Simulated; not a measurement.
Two states of EuCuSF

```yaml
crystal:
  lattice:
    - [3.95955, -0.00017, -0.00550]
    - [-0.00017, 3.97280, -0.00845]
    - [-0.01204, -0.01850, 8.73234]
  atoms:
    - { symbol: F, position: [0.28908, 0.74302, 0.48785] }
    - { symbol: F, position: [0.71871, 0.22879, 0.48134] }
    - { symbol: Eu, position: [0.24138, 0.26009, 0.21026] }
    - { symbol: Eu, position: [0.75820, 0.76291, 0.82544] }
    - { symbol: Cu, position: [0.25398, 0.74545, 0.02600] }
    - { symbol: Cu, position: [0.79680, 0.24899, 0.00330] }
    - { symbol: S, position: [0.24041, 0.26637, 0.67792] }
    - { symbol: S, position: [0.78303, 0.79258, 0.36770] }
```

Level: PBE; 420 eV; 5×5×2 (shifted by 0, 0.5, 0 steps) mesh; cold occupations (width 0.2283 eV); the program, fixed geometry.

State A: Eu3 up, Eu4 down (collinear spin). State B: Eu3 up, Eu4 up (collinear spin).

**Question.** Which state is lower, and how do they differ?

**Answer.** State A is lower by 4.8 meV an atom at zero smearing; in free energy at this smearing B lies +4.1 meV an atom from A. So small a gap isn't resolved on this mesh where a state is a metal.

```tsv
state	free energy (meV/atom)	largest moment in a small sphere (μB)	net moment (μB/cell)	gap on mesh (eV)	pressure (GPa)	largest force (eV/Å)
A	0.0	6.44	0.23	metal	11.2	6.03
B	4.1	6.45	13.60	metal	11.4	5.99
```

Origin: a strained cell with displaced atoms, so it need not be a known compound. Caveats: semilocal functionals often miss the gap of such magnets; the k mesh is coarse if the cell is a metal; atoms or cell far from equilibrium; wide smearing; f shells without a U or exact exchange are poorly placed.

Two timed runs behind this (inputs of 8 atoms) took 2.7 min of wall time each, on one thread (processor not recorded). The program was a development build.
